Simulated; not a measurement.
What a trial cell of KZn₅Ir relaxes into

The calculation used an electronic-structure code, DFT PBE, scalar-relativistic, plane waves, PAW. Cutoff 420 eV, Γ-centred k mesh, Gaussian smearing, no spin polarisation in the final step.

The start puts KZn₅Ir on the sites of a reported TbIn5Rh cell (P4/mmm, No. 123), with K in place of Tb, Ir in place of Rh, Zn in place of In, at a guessed volume.

```xyz
7
Lattice="4.2104 0.0000 0.0000 0.0000 4.2104 0.0000 0.0000 0.0000 6.8071" Properties=species:S:1:pos:R:3 pbc="T T T"
K     0.0000    0.0000    0.0000
Zn    2.1052    2.1052    0.0000
Zn    0.0000    2.1052    2.0551
Zn    2.1052    0.0000    2.0551
Zn    0.0000    2.1052    4.7520
Zn    2.1052    0.0000    4.7520
Ir    0.0000    0.0000    3.4035
```

Cell and atoms relax at zero pressure; the relaxation can't lower the symmetry of the start. After a coarse first stage the cell is made exact in the group found at 0.06 Å.

Energies over the elements count from the elements' standard structures at the same level, with no empirical corrections.

(1) Which crystal results?

(2) What are its volume, energy, density and gap?

Results:

(1) It keeps P4/mmm (No. 123). Conventional cell: a = 4.409 Å, c = 7.578 Å. K is coordinated by 4 Zn at 3.12 Å, 8 Zn at 3.32 Å and 2 Ir at 3.79 Å (next K at 4.41 Å); Zn on Wyckoff site c (1 atom of the primitive cell) has 4 K at 3.12 Å and 8 Zn at 3.32 Å; around Zn on Wyckoff site i (4 atoms of the primitive cell) lie 2 Ir at 2.56 Å, 1 Zn at 2.62 Å, 4 Zn at 3.12 Å, 2 K at 3.32 Å and 2 Zn at 3.32 Å; around Ir lie 8 Zn at 2.56 Å.

```cif
data_structure
_symmetry_space_group_name_H-M 'P4/mmm'
_symmetry_Int_Tables_number 123
_cell_length_a 4.4085
_cell_length_b 4.4085
_cell_length_c 7.5781
_cell_angle_alpha 90.000
_cell_angle_beta 90.000
_cell_angle_gamma 90.000
_cell_volume 147.28
loop_
_atom_site_label
_atom_site_type_symbol
_atom_site_symmetry_multiplicity
_atom_site_Wyckoff_symbol
_atom_site_fract_x
_atom_site_fract_y
_atom_site_fract_z
_atom_site_occupancy
K1 K 1 a 0.00000 0.00000 0.00000 1
Zn1 Zn 1 c 0.50000 0.50000 0.00000 1
Zn2 Zn 4 i 0.00000 0.50000 0.32723 1
Ir1 Ir 1 b 0.00000 0.00000 0.50000 1
```

(2) The volume per atom is 21.04 Å³, the density is 6.29 g/cm³ and the energy over the elements is 0.11 eV/atom. The gap on the 8×8×6 mesh is 0 eV (a metal).

The final run used a 8×8×6 mesh on its 7-atom cell and 0.10 eV smearing. The k mesh leaves about 4 meV/atom of noise in metals. Spin–orbit coupling is left out. A structure relaxed within its symmetry needn't be a true minimum.

Cost: 3 runs of about 7.2 core-minutes in all, on Arm Neoverse N1 (shared hosts).